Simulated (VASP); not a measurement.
Crystal: Cu2Te.

```xyz
3
Lattice="0.0000 3.0596 3.0596 3.0596 0.0000 3.0596 3.0596 3.0596 0.0000" Properties=species:S:1:pos:R:3 pbc="T T T"
Te    0.0000    0.0000    0.0000
Cu    1.5298    1.5298    1.5298
Cu    4.5894    4.5894    4.5894
```

The cell was built by a generator and needn't be a form met in nature.

Base run:

| Property | Result |
| --- | --- |
| Program | VASP 6.6.1 |
| Functional | PBE |
| Potentials or basis | VASP PAW PBE potentials, release 64 (Te, Cu) |
| Cutoff | 520 eV |
| k mesh | 6 × 6 × 6 |
| Occupations | fermi-dirac, width 0.02 eV |
| Spin | no spin polarisation |

Its results: band gap on the k mesh none (metal or under the smearing width); pressure 2.2 GPa.

Question: The run is repeated on the same cell with these changes: functional from PBE to PBE-based screened hybrid; k mesh from 6 × 6 × 6 to 4 × 4 × 4. What comes out?

Answer: Band gap on the k mesh 0.32 eV, direct; pressure 1.7 GPa.

Several settings changed at once, so the effect can't be laid on one alone.

Caveats: some runs use coarse meshes; the PAW data sets were made with another functional, which shifts forces and pressure a little (some runs); spin-orbit coupling is left out, which moves the levels of the heavy elements (some runs).

A k mesh can miss the band edges.

Of two timed runs behind this (inputs of 3 atoms), the shorter needed 20 s of wall time and the longer 31 min, on one MPI rank of Intel Xeon Platinum 8488C (Sapphire Rapids). Among them: PBE single point, 20 s. Launch command: `mpirun -np 1 vasp_std > vasp.out`. The hosts were shared with other jobs.
